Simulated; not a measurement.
## Piezoelectric tensor of BeS

All numbers below come from DFT PBE, scalar-relativistic, plane waves, PAW. Plane waves to 420 eV; Γ-centred k mesh 9×9×4; fixed occupations. No spin polarisation.

The cell, relaxed at this level:
```yaml
crystal:
  lattice:
    - [3.43941, 0.00000, 0.00000]
    - [-1.71971, 2.97862, 0.00000]
    - [0.00000, 0.00000, 5.66705]
  atoms:
    - { symbol: Be, position: [0.33333, 0.66667, 0.64333] }
    - { symbol: Be, position: [0.66667, 0.33333, 0.14333] }
    - { symbol: S, position: [0.33333, 0.66667, 0.01745] }
    - { symbol: S, position: [0.66667, 0.33333, 0.51745] }
```

It was reached by relaxing an invented guess, and it needn't be the stable form of this composition.

(1) Give the relaxed-ion proper piezoelectric stress tensor e_iJ (C/m², Voigt columns xx yy zz yz xz xy).

(2) With the elastic constants (GPa, Voigt order)
C11 = 186.4, C12 = 52.9, C13 = 35.5, C22 = 186.4, C23 = 35.5, C33 = 213.5, C44 = 55.4, C55 = 55.4, C66 = 66.8 GPa; the others vanish.
find the strain coefficients d = e·C⁻¹ (pC/N).

Answers

(1)
```
x    0.000  0.000  0.000  0.000  0.089  0.000
y    0.000  0.000  0.000  0.089  0.000  0.000
z    0.080  0.080 -0.292  0.000  0.000  0.000
```
Signs follow the orientation of the cell as given.

(2)
```
x    0.00  0.00  0.00  0.00  1.61  0.00
y    0.00  0.00  0.00  1.61  0.00  0.00
z    0.56  0.56 -1.56  0.00  0.00  0.00
```

The PBE elastic-constant run behind this (4 atoms in its input) took 2.6 min (wall time) on one thread of Arm Neoverse V1, with a peak memory of 0.39 GiB. Launch command: `dft run input.yaml --threads 1 --pin off --max-ram 2048MiB --backend cpu --events-out ev --progress --plain --runs-dir out`. The host was shared, and the program was a development build.
